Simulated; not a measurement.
17O NMR of the central transition in Na₂PH₁₁O₈

Cell: a structure deposited in the COD, ions relaxed with PBE at fixed cell.

```cif
data_Na2PH11O8
_symmetry_space_group_name_H-M 'Pmn2_1'
_symmetry_Int_Tables_number 31
_cell_length_a 7.1900
_cell_length_b 6.4470
_cell_length_c 9.2300
_cell_angle_alpha 90.000
_cell_angle_beta 90.000
_cell_angle_gamma 90.000
loop_
_atom_site_label
_atom_site_type_symbol
_atom_site_symmetry_multiplicity
_atom_site_Wyckoff_symbol
_atom_site_fract_x
_atom_site_fract_y
_atom_site_fract_z
Na1 Na 2 a 0.0000 0.4937 0.3508
Na3 Na 2 a 0.0000 0.5392 0.7701
H5 H 4 b 0.3894 0.1792 0.0421
H9 H 4 b 0.2062 0.7826 0.1427
H13 H 4 b 0.2139 0.1501 0.2469
H17 H 4 b 0.2520 0.1307 0.4142
H21 H 4 b 0.1636 0.5505 0.1053
H25 H 2 a 0.0000 0.0990 0.8518
P P 2 a 0.0000 0.1464 0.0020
O29 O 4 b 0.1786 0.0441 0.0641
O33 O 4 b 0.2282 0.6397 0.1767
O37 O 4 b 0.2356 0.2325 0.3356
O41 O 2 a 0.5000 0.2708 0.0388
O43 O 2 a 0.0000 0.3839 0.0137
```

One atom of each set is listed.

The numbers come from a DFT calculation (PBE, plane waves and PAW, scalar-relativistic, 420 eV cutoff, Γ-centred 3×3×2 k-points, fixed occupations).

17O has I = 5/2 and Q = -25.58 mb (Pyykkö 2018); at 28.2 T its Larmor frequency is ν₀ = 162.8 MHz. Only the quadrupole interaction is simulated: positions count from each site's isotropic chemical shift, and J coupling is left out, as are shift anisotropy and dipolar coupling, which fast spinning averages.

Q: Give C_Q, η, the quadrupolar product P_Q = |C_Q|(1 + η²/3)^½, the second-order isotropic shift and the breadth of the pattern (fast magic-angle spinning) for each O site.

A: 

```tsv
site	first shell	C_Q (MHz)	η	P_Q (MHz)	δ_QIS (ppm)	breadth (kHz)
O29	1 P at 1.55 Å; also 4 H at 1.76–1.85 Å	-4.72	0.25	4.77	-5.14	1.91
O33	2 H at 0.99 Å, angle 105°; also 2 Na at 2.43–2.48 Å	8.24	0.83	9.13	-18.9	6.94
O37	2 H at 0.99 Å, angle 106°; also 2 Na at 2.39–2.48 Å	8.24	0.82	9.12	-18.8	6.94
O41	2 H at 0.99 Å, angle 107°; also 2 Na at 2.31–2.46 Å	7.81	0.85	8.70	-17.1	6.28
O43	1 P at 1.53 Å; also 2 H at 1.80 Å, 2 Na at 2.46–3.19 Å	-4.92	0.07	4.92	-5.48	1.95
```

δ_QIS = −(ν_Q²/30ν₀²)[I(I+1) − 3/4](1 + η²/3) × 10⁶ ppm with ν_Q = 3|C_Q|/[2I(2I−1)]; it falls as 1/B₀² in ppm, and the breadth as 1/B₀ in kHz.

At O29 and O43 V_zz points along its bond to P (within 2°) in each case.

The run behind this (44 atoms in its input) needed 5.7 min on one thread of Intel Xeon Platinum 8488C (Sapphire Rapids), with a peak memory of 1.3 GiB. The command was `dft run input.yaml --threads 1 --pin off --max-ram 3072MiB --backend cpu --events-out ev --progress --plain --runs-dir out`. The host was shared, and the program was a development build.
